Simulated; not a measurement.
**W, simple cubic: geometry optimisation**

Method: DFT, revPBE, plane waves (420 eV) with PAW, scalar-relativistic. The PAW files were generated under PBE, with cores re-solved for the functional.

k-point mesh 12×12×12, Fermi-Dirac smearing 0.1 eV, no spin polarisation. Cell and atoms relax.

Starting structure:

```yaml
crystal:
  lattice:
    - [2.5770789429, 0.0, 0.0]
    - [0.0, 2.5770789429, 0.0]
    - [0.0, 0.0, 2.5770789429]
  atoms:
    - { symbol: W, position: [0.0, 0.0, 0.0] }
hamiltonian:
  xc: revpbe
  pseudopotentials:
    kind: paw
    paw:
      W: "pseudopotentials/W.paw"
basis:
  ecutwfc: 420
  fft_grid_basis: typed
kpoints:
  mp_grid: { grid: [12, 12, 12], shift: [0, 0, 0] }
magnetization:
  spin_polarized: false
scf:
  occupations: { method: fermi_dirac, width: 0.1 }
relax:
  max_steps: 60
  f_tol: 0.01
  cell: {}
output:
  write_density: true
  write_potential: true
  elf: true
  volumetric_format: npy
```

**Question.** What cell does the relaxation end in?

**Answer.** Pm-3m with a = 2.647 Å; 18.54 Å³ per atom against 17.12 at the start (8.3 %).

**Question.** How much energy does the relaxation gain?

**Answer.** 82.6 meV per atom.

Run time: the revPBE relaxation behind this took 3.7 s of wall time on 2 threads (processor not recorded). The program was a development build.
